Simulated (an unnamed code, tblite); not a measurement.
HfTeO: GFN1-xTB, run from Python

These are simulated results from tblite 0.8.0, not measurements. The cell was built from a prototype and was relaxed with r2SCAN in plane waves (unnamed code). It may be hypothetical. It is a single sheet, repeated along a and b, with vacuum along c. All runs are without spin polarisation.

The sheet's in-plane cell has a = 3.449 Å, b = 3.449 Å (γ = 120.0°), and its outermost atoms lie 2.94 Å apart along the normal. Hf is surrounded by 3 O at 2.16 Å and 3 Te at 2.89 Å; O is surrounded by 3 Hf at 2.16 Å and 1 Te at 2.94 Å; Te is surrounded by 3 Hf at 2.89 Å and 1 O at 2.94 Å.

tblite solves periodic systems at the zone centre alone, so the script builds a cluster of 3×3×1 conventional cells (27 atoms), which folds in a coarse mesh of k points.

run.py reads:

```python
import json
from ase import Atoms
from ase.build import make_supercell
from ase.units import Bohr, GPa, Hartree
from tblite.interface import Calculator

atoms = Atoms(['Hf', 'O', 'Te'],
              cell=[[3.448731, 0.0, 0.0], [-1.724366, 2.986689, -0.0], [0.0, 0.0, 30.799401]],
              scaled_positions=[[0.333333, 0.666667, 0.305758], [0.666667, 0.333333, 0.333173], [0.666667, 0.333333, 0.237709]],
              pbc=True)
cluster = make_supercell(atoms, [[3, 0, 0], [0, 3, 0], [0, 0, 1]])
calc = Calculator('GFN1-xTB', cluster.numbers, cluster.positions / Bohr, lattice=cluster.cell[:] / Bohr, periodic=cluster.pbc)
calc.set('temperature', 0.02 / Hartree)
calc.set('max-iter', 150)
res = calc.singlepoint()
levels = res.get('orbital-energies') * Hartree
nv = round(res.get('orbital-occupations').sum() / 2)
cells = len(cluster) // len(atoms)
out = {'energy_per_cell': res.get('energy') * Hartree / cells, 'homo': levels[nv - 1], 'lumo': levels[nv],
       'stress': (-res.get('virial') * Hartree / cluster.get_volume() / GPa).tolist(), 'charges': res.get('charges')[:len(atoms)].tolist(), 'electrons': 2 * nv / cells}
json.dump(out, open('results.json', 'w'))
for key, value in out.items():
    print(key, value)
```

Command: `python run.py`.

What it printed:

```
------------------------------------------------------------
  cycle        total energy    energy error   density error
------------------------------------------------------------
      1     -77.38370726821  -7.7434120E+01   1.2582264E+00
      2     -21.28871077062   5.6094996E+01   2.0377992E+00
      3     -76.90161267283  -5.5612902E+01   8.7608409E-01
      4     -87.56312322747  -1.0661511E+01   2.8068416E-01
      5     -87.44386534645   1.1925788E-01   1.4194890E-01
      6     -87.35093862951   9.2926717E-02   1.7697405E-01
      7     -87.62965633264  -2.7871770E-01   1.0539504E-01
      8     -87.70554957396  -7.5893241E-02   5.8733681E-02
      9     -87.71904525705  -1.3495683E-02   4.4143625E-02
     10     -87.72846986598  -9.4246089E-03   2.7511481E-02
     11     -87.73120340454  -2.7335386E-03   1.8548158E-02
     12     -87.73055451153   6.4889300E-04   1.3818972E-02
     13     -87.73271713970  -2.1626282E-03   6.6190853E-03
     14     -87.73309773714  -3.8059743E-04   3.8079697E-03
     15     -87.73325698295  -1.5924582E-04   1.2482572E-03
     16     -87.73327364539  -1.6662437E-05   2.9993525E-04
     17     -87.73327426624  -6.2085466E-07   1.4605250E-04
     18     -87.73327456758  -3.0133214E-07   4.8530116E-05
     19     -87.73327460144  -3.3858456E-08   1.3863600E-05
------------------------------------------------------------

energy_per_cell -265.26044470683036
homo -9.027256970342417
lumo -9.007646113713616
stress [[-0.8927657577642892, 1.5777881619038916e-06, 4.659617861357712e-06], [1.5777881619330937e-06, -0.8927624452123204, -1.2148474774611044e-06], [4.65961786137919e-06, -1.2148474775832959e-06, -0.4642276111134142]]
charges [1.0322716905552913, -0.7779459471358099, -0.2543313707313848]
electrons 16.0
```

The cycle table is in hartree for the whole cluster, and the lines after it are in eV (the energy for one cell). The printed stress is in GPa and positive in compression, and the pressure is its mean diagonal, here averaged over the vacuum too.

GFN1-xTB gives a level spacing of 0.02 eV, too small to call a gap. On the same cell, plane-wave PBE (unnamed code, 12×12×1 k points and the special points) gives no gap (an overlap of 0.44 eV at the points read) and r2SCAN no gap (an overlap of 0.28 eV at the points read); on shared hosts these took about 37 and 97 core-seconds on the 3-atom cell. Spin-orbit coupling, left out in all these runs, can cut or reorder the gap by tenths of an eV, up to about 1 eV with Pb or Bi.

xTB was fitted mostly to molecules, and a small cluster samples few k points, so gaps, pressures and kinks along a curve can be far from a solid's.

No spin-orbit coupling is included; it can move band edges with weight on the heavy atoms by tenths of an eV.
